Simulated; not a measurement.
# Fe, simple cubic: geometry optimisation

Theory: DFT, r2SCAN, plane waves (500 eV) with PAW, scalar-relativistic. (PAW data from PBE, frozen cores regenerated.)

k-point mesh 13×13×13, Fermi-Dirac smearing 0.05 eV, starting moments 2.50 μB. Cell and atoms relax.

Starting structure:

```yaml
crystal:
  lattice:
    - [2.3342634294, 0.0, 0.0]
    - [0.0, 2.3342634294, 0.0]
    - [0.0, 0.0, 2.3342634294]
  atoms:
    - { symbol: Fe, position: [0.0, 0.0, 0.0], spin: 2.5 }
hamiltonian:
  xc: r2scan
  pseudopotentials:
    kind: paw
    paw:
      Fe: "pseudopotentials/Fe.paw"
basis:
  ecutwfc: 500
  fft_grid_basis: typed
kpoints:
  mp_grid: { grid: [13, 13, 13], shift: [0, 0, 0] }
magnetization:
  spin_polarized: true
scf:
  occupations: { method: fermi_dirac, width: 0.05 }
relax:
  max_steps: 60
  f_tol: 0.01
  cell: {}
```

Problem. The pressure at the start is 10.8 GPa. By how much does the volume change?

Solution. From 12.72 to 14.04 Å³ per atom, 10.4 %. The final cell has a = 2.412 Å.

Problem. How much energy does the relaxation gain?

Solution. 38.1 meV per atom.

Path of the relaxation (the plane waves are chosen anew near the end, which can shift the energy a little):

```
step  E − E(final) (meV/atom)  V (Å³/atom)  P (GPa)  max force (eV/Å)
   0                    38.06       12.719    10.82             0.000
   1                    14.88       13.192     5.47             0.000
   2                     4.01       13.712     2.24             0.000
   3                     2.14       14.098    -0.58             0.000
   4                     1.93       14.016     0.12             0.000
   5                     1.94       14.030     0.00             0.000
   6                     0.01       14.030     0.07             0.000
   7                     0.02       14.038     0.00             0.000
   8                     0.00       14.038     0.00             0.000
```

Problem. Which magnetic state does it end in?

Solution. ferromagnetic, net 2.89 μB per atom; moments 2.92 μB.

Run time: the r2SCAN relaxation behind this took 67 s of wall time on one thread of Intel Xeon Platinum 8259CL (Skylake/Cascade Lake). Command: `dft run input.yaml --threads 1 --pin off --max-ram 3584MiB --backend cpu --events-out ev --progress --plain --runs-dir out`. The host was shared, so the time is rough. The program was a development build.
